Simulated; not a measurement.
Input

```yaml
crystal:
  lattice:
    - [0.0, 3.6575065202, 3.6575065202]
    - [3.6575065202, 0.0, 3.6575065202]
    - [3.6575065202, 3.6575065202, 0.0]
  atoms:
    - { symbol: Lu, position: [0.125, 0.125, 0.125] }
    - { symbol: Lu, position: [0.875, 0.875, 0.875] }
hamiltonian:
  xc: revpbe
  pseudopotentials:
    kind: paw
    paw:
      Lu: "pseudopotentials/Lu.paw"
basis:
  ecutwfc: 420
  fft_grid_basis: typed
kpoints:
  mp_grid: { grid: [8, 8, 8], shift: [0, 0, 0] }
magnetization:
  spin_polarized: false
scf:
  occupations: { method: fermi_dirac, width: 0.1 }
  lower_state_search: "off"
output:
  stress: true
  write_density: true
  write_potential: true
  elf: true
  volumetric_format: npy
```

and its output:

```
band count auto-derived: 31 (N_el = 50.0; filled up to band 25; 30 by the electrons, moments and atoms)
Engine: dft, x86_64-unknown-linux-gnu
Pseudopotentials: kind: paw
Pseudopotential: Lu, paw, valence charge 25, recommended cutoff 420 eV (normal) 
Functional definition: revPBE
  parameter kappa = 1.245
  parameter beta = 0.06672455060314922
  exchange = pbe_x(kappa = kappa, mu = beta*pi^2/3)
  correlation = pbe_c(beta = beta)
Crystal: 2 atoms, lattice volume = 97.856 Å³
Basis set: ecut = 420 eV, 1917 PW (Γ)
Bands: 31, of which v1, the nominal top of the filled ones, is band 25 counted from 1 (24 counted from 0)
Symmetry: 48 space group operations
Space group: Fd-3m (ITA 227), of the structure as read, at distance tolerance 4.6e-5 Å
k-points: 29 of 512
Non-local potential: Lu, projectors of the file, l = 0: 3, l = 1: 2, l = 2: 2, l = 3: 3
PAW form: soft (Blöchl's): semilocal exchange-correlation on the pseudo side does not see the compensation charge
PAW frozen core: Lu, regenerated for the run's functional, and the local potential with it (the file was generated under x = pbe(κ = 0.804, μ = 0.2195149727645171), c = pbe(β = 0.06672455060314922))
PAW one-centre angular grid: Lu, 590 points (default); XC on 64 Gauss nodes
Initial density: superposition of atomic densities (neutral atoms: chi_scale 0, normalization atom), corrected by the library's trained network
Initial wavefunctions: pseudopotential atomic-orbital guess
Functional: x = revpbe(κ = 1.245, μ = 0.2195149727645171), c = pbe(β = 0.06672455060314922)
SCF iter   1: F=—  HF=-29478.521638 eV  |F-HF|=—  |Δ(HF+E_count)|=         —  Δρ=3.84e-3  dr2=1.40e-2  ethr=1.77e-3  ⟨swp⟩=5.8  Hψ=3745  notcnv=0
SCF iter   2: F=—  HF=-29478.544901 eV  |F-HF|=—  |Δ(HF+E_count)|=   2.33e-2  Δρ=5.10e-3  dr2=1.68e-2  ethr=2.80e-5  ⟨swp⟩=3.3  Hψ=3066  notcnv=0
SCF iter   3: F=—  HF=-29478.516792 eV  |F-HF|=—  |Δ(HF+E_count)|=   2.81e-2  Δρ=1.03e-3  dr2=8.10e-4  ethr=2.80e-5  ⟨swp⟩=3.0  Hψ=2242  notcnv=0
SCF iter   4: F=—  HF=-29478.517025 eV  |F-HF|=—  |Δ(HF+E_count)|=   2.33e-4  Δρ=1.96e-4  dr2=2.24e-5  ethr=1.62e-6  ⟨swp⟩=3.1  Hψ=2443  notcnv=0
SCF iter   5: F=—  HF=-29478.517045 eV  |F-HF|=—  |Δ(HF+E_count)|=   2.02e-5  Δρ=7.95e-5  dr2=4.30e-6  ethr=4.47e-8  ⟨swp⟩=2.1  Hψ=1668  notcnv=0
SCF iter   6: F=—  HF=-29478.517051 eV  |F-HF|=—  |Δ(HF+E_count)|=   6.48e-6  Δρ=8.35e-6  dr2=3.68e-8  ethr=2.00e-10  ⟨swp⟩=13.1  Hψ=10695  notcnv=0
SCF iter   7: F=-29478.517051 eV  HF=-29478.517051 eV  |F-HF|=4.49e-9  |Δ(HF+E_count)|=   2.35e-8  Δρ=1.62e-6  dr2=2.72e-9  ethr=7.37e-11  ⟨swp⟩=11.5  Hψ=9135  notcnv=0
SCF 1 converged in 7 iterations: F = -29478.517051 eV  dr2 = 2.72e-9
SCF converged after 7 iterations
Free energy (F): -29478.517051 eV
Harris-Foulkes:  -29478.517051 eV  (|F-HF|=4.49e-9)
Internal energy: -29478.363137 eV  (E = F + TS)
E sigma→0 (E₀):  -29478.440094 eV
Entropy (-TS):   -0.153914 eV (-76.957 meV/atom)
Fermi energy:    7.035457 eV
--- Per-component energies (eV) ---
  E_band       = -383.057252
  E_kinetic    = 827.554406
  E_local      = -16710.634283  (includes V_loc(G=0)·N_el)
  E_nonlocal   = 1156.742060
  E_hartree    = 7074.402398
  E_xc         = -430.956060
  E_vxc        = -508.372064  (∫ρ·V_xc dr)
  E_paw        = -14767.777436  (= ΣΔE_a)
  E_vpaw       = 702.840223  (= ΣTr[D̂ρ^β])
  E_aug_tail   = 0.000072  (compensation charges beyond the density's cutoff)
  E_ewald      = -6627.464441
  E_core_change = -0.229853  (= ΣΔE_core)
  E_smearing   = -0.153914  (= −TS)
  E_closure    = -0.000000  (closes the sum)
  Σ components = -29478.517051   (vs F -29478.517051, Δ=0.00e0)
--- Stress (GPa, compression-positive) ---
        1.105024      -0.000000      -0.000000
       -0.000000       1.105024      -0.000000
        0.000000       0.000000       1.105024
  P = ⅓ Tr σ = 1.1050 GPa (11.050 kbar)
--- Band table (eV; the first three rows and the last of 29) ---
  k-point 0: bands = ["-50.1608", "-50.1008", "-20.9385", "-20.9385", "-20.9385", "-20.6431", "-20.6431", "-20.6431", "1.0817", "1.1238", "1.1238", "1.1238", "1.1401", "1.1401", "1.1401", "1.1763", "1.1763", "1.1763", "1.1931", "1.1931", "1.1931", "1.2003", "2.5458", "7.4132", "7.4132", "7.5108", "7.5108", "7.5108", "8.9181", "8.9181", "8.9181"]
  k-point 1: bands = ["-50.1591", "-50.1025", "-20.9432", "-20.9432", "-20.9368", "-20.6457", "-20.6384", "-20.6384", "1.0852", "1.1232", "1.1232", "1.1240", "1.1395", "1.1430", "1.1430", "1.1737", "1.1737", "1.1758", "1.1923", "1.1923", "1.1930", "1.1991", "2.7001", "7.2692", "7.2692", "7.4266", "7.7280", "7.7280", "8.5421", "8.9148", "8.9148"]
  k-point 2: bands = ["-50.1545", "-50.1071", "-20.9539", "-20.9539", "-20.9328", "-20.6517", "-20.6275", "-20.6275", "1.0935", "1.1239", "1.1239", "1.1244", "1.1379", "1.1472", "1.1472", "1.1687", "1.1687", "1.1742", "1.1895", "1.1895", "1.1926", "1.1961", "3.1400", "7.1628", "7.2087", "7.2087", "7.7946", "7.8926", "7.8926", "9.0243", "9.0243"]
  k-point 28: bands = ["-50.1308", "-50.1308", "-20.9980", "-20.9980", "-20.7937", "-20.7937", "-20.5837", "-20.5837", "1.1169", "1.1169", "1.1331", "1.1331", "1.1409", "1.1409", "1.1570", "1.1570", "1.1665", "1.1665", "1.1783", "1.1783", "1.1902", "1.1902", "5.5895", "5.5895", "6.4692", "6.4692", "8.0756", "8.0756", "8.3306", "8.3306", "10.4064"]
```

Cost: the revPBE equation of state behind this (2 atoms in its input) needed 2.1 s on 2 threads (processor not recorded). The program was a development build.
